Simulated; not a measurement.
An input:

```yaml
crystal:
  lattice:
    - [0.0, 3.2470579688, 3.2470579688]
    - [3.2470579688, 0.0, 3.2470579688]
    - [3.2470579688, 3.2470579688, 0.0]
  atoms:
    - { symbol: K, position: [0.0, 0.0, 0.0] }
hamiltonian:
  xc: pbesol
  pseudopotentials:
    kind: paw
    paw:
      K: "pseudopotentials/K.paw"
basis:
  ecutwfc: 420
  fft_grid_basis: typed
kpoints:
  mp_grid: { grid: [9, 9, 9], shift: [0, 0, 0] }
magnetization:
  spin_polarized: false
scf:
  occupations: { method: fermi_dirac, width: 0.1 }
  lower_state_search: "off"
output:
  stress: true
  write_density: true
  write_potential: true
  elf: true
  volumetric_format: npy
```

Output

```
Warning: the record states the generating functional pbe (its physics header spells it `PBE`), which answers neither for hamiltonian.xc's functional nor for the pbesol family's — results may be inconsistent (PPs are generated against a specific XC)
Engine: dft, aarch64-unknown-linux-gnu
Pseudopotentials: kind: paw
Pseudopotential: K, paw, valence charge 9, recommended cutoff 420 eV (normal) 
Functional definition: PBEsol
  exchange = pbesol_x
  correlation = pbesol_c
Crystal: 1 atoms, lattice volume = 68.470 Å³
Basis set: ecut = 420 eV, 1363 PW (Γ)
Bands: 9, of which v1, the nominal top of the filled ones, is band 5 counted from 1 (4 counted from 0)
Symmetry: 48 space group operations
Space group: Fm-3m (ITA 225), of the structure as read, at distance tolerance 4.1e-5 Å
k-points: 35 of 729
Non-local potential: K, projectors of the file, l = 0: 3, l = 1: 2, l = 2: 2
PAW form: soft (Blöchl's): semilocal exchange-correlation on the pseudo side does not see the compensation charge
PAW frozen core: K, regenerated for the run's functional, and the local potential with it (the file was generated under x = pbe(κ = 0.804, μ = 0.2195149727645171), c = pbe(β = 0.06672455060314922))
PAW one-centre angular grid: K, 110 points (default); XC on 64 Gauss nodes
Initial density: superposition of atomic densities (neutral atoms: chi_scale 0, normalization atom), corrected by the library's trained network
Initial wavefunctions: pseudopotential atomic-orbital guess
Functional: x = pbesol(κ = 0.804, μ = 0.12345679012345678), c = pbesol(β = 0.046)
SCF iter   1: F=—  HF=-1516.040056 eV  |F-HF|=—  |Δ(HF+E_count)|=         —  Δρ=1.19e-3  dr2=3.98e-4  ethr=1.77e-3  ⟨swp⟩=5.0  Hψ=2274  notcnv=0
SCF iter   2: F=—  HF=-1516.039686 eV  |F-HF|=—  |Δ(HF+E_count)|=   3.69e-4  Δρ=5.31e-4  dr2=5.36e-5  ethr=4.42e-6  ⟨swp⟩=2.1  Hψ=733  notcnv=0
SCF iter   3: F=—  HF=-1516.039695 eV  |F-HF|=—  |Δ(HF+E_count)|=   8.42e-6  Δρ=1.59e-4  dr2=7.58e-6  ethr=5.95e-7  ⟨swp⟩=1.1  Hψ=317  notcnv=0
SCF iter   4: F=—  HF=-1516.039697 eV  |F-HF|=—  |Δ(HF+E_count)|=   2.77e-6  Δρ=2.25e-5  dr2=6.83e-7  ethr=8.42e-8  ⟨swp⟩=1.7  Hψ=340  notcnv=0
iter 5 did not close the SCF: its close was put off for the readings that it lacked (scf_convergence_deferred on its scf_iter line)
SCF iter   5: F=-1516.039698 eV  HF=-1516.039697 eV  |F-HF|=7.56e-9  |Δ(HF+E_count)|=   1.02e-7  Δρ=5.31e-6  dr2=2.30e-8  ethr=7.59e-9  ⟨swp⟩=2.0  Hψ=443  notcnv=0
SCF iter   6: F=-1516.039698 eV  HF=-1516.039698 eV  |F-HF|=6.85e-10  |Δ(HF+E_count)|=   1.14e-8  Δρ=1.04e-6  dr2=1.03e-9  ethr=2.56e-10  ⟨swp⟩=4.4  Hψ=1444  notcnv=0
SCF 1 converged in 6 iterations: F = -1516.039698 eV  dr2 = 1.03e-9
SCF converged after 6 iterations
Free energy (F): -1516.039698 eV
Harris-Foulkes:  -1516.039698 eV  (|F-HF|=6.85e-10)
Internal energy: -1516.014920 eV  (E = F + TS)
E sigma→0 (E₀):  -1516.027309 eV
Entropy (-TS):   -0.024778 eV (-24.778 meV/atom)
Fermi energy:    2.035288 eV
--- Per-component energies (eV) ---
  E_band       = -139.566078
  E_kinetic    = 252.062303
  E_local      = -738.594653  (includes V_loc(G=0)·N_el)
  E_nonlocal   = 13.854657
  E_hartree    = 262.157752
  E_xc         = -132.046849
  E_vxc        = -161.770250  (∫ρ·V_xc dr)
  E_paw        = -761.825491  (= ΣΔE_a)
  E_vpaw       = -29.433281  (= ΣTr[D̂ρ^β])
  E_aug_tail   = -0.000003  (compensation charges beyond the density's cutoff)
  E_ewald      = -411.730520
  E_core_change = 0.107885  (= ΣΔE_core)
  E_smearing   = -0.024778  (= −TS)
  E_closure    = -0.000000  (closes the sum)
  Σ components = -1516.039698   (vs F -1516.039698, Δ=0.00e0)
--- Stress (GPa, compression-positive) ---
        0.156962       0.000000       0.000000
        0.000000       0.156962      -0.000000
        0.000000      -0.000000       0.156962
  P = ⅓ Tr σ = 0.1570 GPa (1.570 kbar)
--- Band table (eV; the first three rows and the last of 35) ---
  k-point 0: bands = ["-29.9348", "-13.4428", "-13.4428", "-13.4428", "-0.2522", "6.2810", "6.2810", "6.2810", "7.5724"]
  k-point 1: bands = ["-29.9341", "-13.4532", "-13.4442", "-13.4442", "-0.0986", "5.8857", "6.3380", "6.3380", "7.4493"]
  k-point 2: bands = ["-29.9326", "-13.4793", "-13.4478", "-13.4478", "0.3489", "5.0379", "6.3706", "6.3706", "7.3928"]
  k-point 34: bands = ["-29.9277", "-13.5051", "-13.4942", "-13.4730", "3.0996", "3.8802", "3.9012", "5.4026", "7.9462"]
```

Cost: the PBEsol equation of state behind this took 1 s of wall time on 2 threads (processor not recorded). The program was a development build.
